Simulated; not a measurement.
Theory: DFT PBE, scalar-relativistic, plane waves, PAW. Plane waves to 420 eV, a 10×10×10 mesh through Γ for the 6-atom cell and 0.02 eV Gaussian smearing; no spin polarisation.

Formation energies are uncorrected and count from the elements' standard states at the same level.

Problem. Propose a candidate for a tetragonal semiconductor that holds Al and 2 more elements, with a gap near 1.1 eV, a formation energy near −1.27 eV/atom and a density near 4.65 g/cm³, in a cell of 6 atoms. Its symmetry should be I-4m2 (No. 119).

Solution. Y2AlN3, space group I-4m2 (No. 119). Y is surrounded by 4 N at 2.27–2.30 Å, 2 N at 2.97 Å and 4 Al at 3.21 Å; Al has 4 N at 1.96 Å and 8 Y at 3.21 Å; around N on a site of symmetry 2mm lie 2 Al at 1.96 Å and 2 Y at 2.27 Å; around N on a site of symmetry -4m2 lie 4 Y at 2.30 Å.

```
Y Al N
1.0
    -1.89327    1.89327    6.14667
     1.89327   -1.89327    6.14667
     1.89327    1.89327   -6.14667
Y Al N
2 1 3
Cartesian
  0.0000 0.0000 10.5305
  0.0000 0.0000 1.7629
  0.0000 0.0000 6.1467
  1.8933 0.0000 5.6273
  1.8933 0.0000 0.5193
  0.0000 1.8933 3.0733
```

- Volume per atom: 14.69 Å³
- Density: 4.65 g/cm³
- Formation energy: −1.274 eV/atom
- Gap on the 10×10×10 mesh of the 6-atom cell: 1.06 eV

The cell was found from a structure generator's guess, not taken from experiment. The answer needn't be unique; the calculation gave this one.

Kohn–Sham gaps at this level usually fall short of measured ones. Symmetry constrained the relaxation, so the result can be a saddle point. Another cell of Y2AlN3 relaxed alike, in P-3m1, lies 58 meV/atom lower, so this cell isn't the stable form at this level.

Wall times with 6 atoms in the input, where recorded: PBE single point, 8.7 s; PBE cell relaxation (3 runs), 96 s to 3 min each. They ran on one thread of Intel Xeon at 2.5 GHz (Skylake/Cascade Lake). Launch command: `dft run input.yaml --threads 1 --pin off --max-ram 2560MiB --backend cpu --events-out ev --progress --plain --runs-dir out`. This isn't a like-for-like benchmark. The hosts were shared, and the program was a development build.
